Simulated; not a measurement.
A crystal relaxed with r2SCAN in a PAW code has space group R3m:H (No. 160) and a = 4.363 Å, c = 42.688 Å.

```tsv
atom	site	x	y	z
Al	3a	0.6667	0.3333	0.3332
Al	3a	0.6667	0.3333	0.0834
Al	3a	0.3333	0.6667	0.1670
Xx	3a	0.0000	0.0000	0.2499
Sb	3a	0.6667	0.3333	0.0207
Sb	3a	0.3333	0.6667	0.1043
Sb	3a	0.0000	0.0000	0.1877
Sb	3a	0.6667	0.3333	0.2705
```

r2SCAN gives a direct gap of 0.95 eV at Γ. HSE06 gives a direct gap of 1.29 eV at Γ. Meshes: r2SCAN 8×8×8, HSE06 4×4×4.

Question: Which element is Xx?
A. B
B. In
C. Ga
D. Tl

Answer: C. Xx is Ga: Al3GaSb4 as one 8-atom ordering (R3m) on the zincblende lattice. Al is surrounded by 4 Sb at 2.67 Å; Al is surrounded by 4 Sb at 2.67–2.68 Å; Ga is surrounded by 4 Sb at 2.66–2.67 Å; Sb is surrounded by 4 Al at 2.67 Å; Sb is surrounded by 4 Al at 2.67–2.68 Å; Sb is surrounded by 1 Ga at 2.66 Å and 3 Al at 2.67 Å; Sb is surrounded by 3 Ga at 2.67 Å and 1 Al at 2.67 Å.

Note: simulated data, non-magnetic, for a generated structure that need not be the stable one.

No spin-orbit coupling is included; it can move band edges with weight on the heavy atoms by tenths of an eV.

Cost: 6 timed runs behind this (inputs of 8 atoms) took 27 s to 5.2 min of wall time each (median 47 s), on 4 threads of AMD EPYC 7R43 (Zen 3). Of these: r2SCAN single point, 31 s; r2SCAN relaxation, 62 s; HSE06 single point, 5.1 min. The times give a sense of scale, and aren't a controlled comparison. The hosts were shared with other jobs. The program was a development build.
